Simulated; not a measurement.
## LuVO4 — V-51 NMR of the central transition

Cell: a COD entry (the cell was measured well above room temperature) whose atoms were relaxed with PBE, the cell held.

Space group I4_1/amd:1 (No. 141); a = 7.0265, c = 6.2423 Å.

```csv
site,Wyckoff,site symmetry,x,y,z
Lu,4a,-4m2,0.0000,0.5000,0.2500
V,4b,-4m2,0.0000,0.0000,0.5000
O,16h,.m.,0.0000,0.1876,0.3247
```

One atom of each set is listed; the run and its k-mesh use a cell of 12 atoms with edges of 5.87, 5.87, 5.87 Å.

Computed with an electronic-structure code: DFT, r2SCAN, plane waves and PAW, scalar-relativistic, 500 eV cutoff, Γ-centred 5×5×5 k-points, Fermi–Dirac smearing 0.02 eV.

V-51 has I = 7/2 and Q = -52.00 mb (Pyykkö 2018); at 18.8 T its Larmor frequency is ν₀ = 210.8 MHz. Only the quadrupole interaction is simulated: positions count from each site's isotropic chemical shift, and J coupling is left out, as are shift anisotropy and dipolar coupling, which fast spinning averages.

**Question.** Simulate the second-order pattern (fast magic-angle spinning, Gaussian broadening 0.01 kHz) of site V (4 O at 1.71 Å).

**Answer.** The calculation gives C_Q = 4.41 MHz and η = 0.00, so ν_Q = 0.315 MHz and the centre of gravity lies at -1.12 ppm (-0.235 kHz).

offset (kHz), height and a bar:
```
  -0.6140          0 
  -0.5995          0 
  -0.5851          3 #
  -0.5707          4 #
  -0.5563          4 #
  -0.5419          4 #
  -0.5274          4 #
  -0.5130          5 #
  -0.4986          5 #
  -0.4842          5 #
  -0.4698          5 #
  -0.4553          5 ##
  -0.4409          5 ##
  -0.4265          5 ##
  -0.4121          5 ##
  -0.3976          6 ##
  -0.3832          7 ##
  -0.3688         71 #####################
  -0.3544         67 ####################
  -0.3400         46 ##############
  -0.3255         40 ############
  -0.3111         35 ###########
  -0.2967         34 ##########
  -0.2823         32 ##########
  -0.2679         32 #########
  -0.2534         31 #########
  -0.2390         31 #########
  -0.2246         31 #########
  -0.2102         32 ##########
  -0.1958         33 ##########
  -0.1813         34 ##########
  -0.1669         35 ###########
  -0.1525         38 ###########
  -0.1381         42 #############
  -0.1236         48 ##############
  -0.1092         60 ##################
  -0.0948        100 ##############################
  -0.0804         66 ####################
  -0.0660          0 
  -0.0515          0
```

An axis of threefold or higher order runs through V, so V_zz lies along it and η is zero.

The largest force is 0.3 eV/Å, so the atoms aren't at the calculated equilibrium and relaxing them would move these values.

The run took 42 s of wall time (42 s of CPU time) and 0.93 GiB at its peak, on 1 thread of Arm Neoverse V2 (aarch64; 8 cores open to the job, memory cap 2.5 GiB, no GPU), a shared host with a load of 0.5 a core.
